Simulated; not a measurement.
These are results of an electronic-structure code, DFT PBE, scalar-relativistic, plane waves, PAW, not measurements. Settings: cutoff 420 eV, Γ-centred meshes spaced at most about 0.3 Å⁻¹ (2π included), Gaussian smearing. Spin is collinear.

Temperature and zero-point effects are left out.

Two relaxed structures of MnCoC4N4:

1. (opposed, unequal moments (Mn +3.6, Co -1.8 μB) on the magnetic atoms; signs in the order of the file + − 0 0 0 0 0 0 0 0)

```
CELL_PARAMETERS angstrom
5.86233 0.00000 0.00000
0.00000 5.86233 0.00000
0.00000 0.00000 5.86233
ATOMIC_POSITIONS crystal
Mn 0.50000 0.50000 0.50000
Co 0.00000 0.00000 0.00000
C 0.18771 0.18771 0.18771
C 0.18771 0.81229 0.81229
C 0.81229 0.18771 0.81229
C 0.81229 0.81229 0.18771
N 0.30334 0.30334 0.30334
N 0.30334 0.69666 0.69666
N 0.69666 0.30334 0.69666
N 0.69666 0.69666 0.30334
```

2. (opposed, unequal moments (Mn +3.6, Co -2.2 μB) on the magnetic atoms; signs in the order of the file + − 0 0 0 0 0 0 0 0)

```
CELL_PARAMETERS angstrom
5.93859 0.00000 0.00000
0.00000 5.93859 0.00000
0.00000 0.00000 5.93859
ATOMIC_POSITIONS crystal
Mn 0.00000 0.00000 0.00000
Co 0.50000 0.50000 0.50000
C 0.20046 0.20046 0.20046
C 0.20046 0.79954 0.79954
C 0.79954 0.20046 0.79954
C 0.79954 0.79954 0.20046
N 0.31427 0.31427 0.31427
N 0.31427 0.68573 0.68573
N 0.68573 0.31427 0.68573
N 0.68573 0.68573 0.31427
```

Question: Which placement of the atoms is lower in energy, and by how much?

Answer: Cell 1 is lower, by 71 meV/atom. The two share one framework of sites and differ in which element sits where. Cell 1 has space group P-43m (No. 215), 20.1 Å³/atom and a gap of 1.02 eV on its mesh; cell 2 has space group P-43m (No. 215), 20.9 Å³/atom and a gap of 1.22 eV. The shortest distance is 1.17 Å (C–N) in cell 1 and 1.17 Å (C–N) in cell 2. The denser one is the lower, and pressure would at first widen the difference. Even the lower one lies +0.34 eV/atom against the reference forms of the elements (uncorrected), so neither is stable at this level. In cell 1, Mn has 4 N at 2.00 Å; Co is surrounded by 4 C at 1.91 Å; C has 1 N at 1.17 Å and 1 Co at 1.91 Å; N has 1 C at 1.17 Å and 1 Mn at 2.00 Å. In cell 2, Mn is surrounded by 4 C at 2.06 Å; Co is surrounded by 4 N at 1.91 Å; C has 1 N at 1.17 Å and 1 Mn at 2.06 Å; N has 1 C at 1.17 Å and 1 Co at 1.91 Å. Both come from invented guesses. The lowest form computed isn't among them: it has space group P4/mmm (No. 123), 16.5 Å³/atom and lies 62 meV/atom below the best shown.

Kohn–Sham gaps at this level usually fall short of measured ones. Another magnetic order may lie lower.
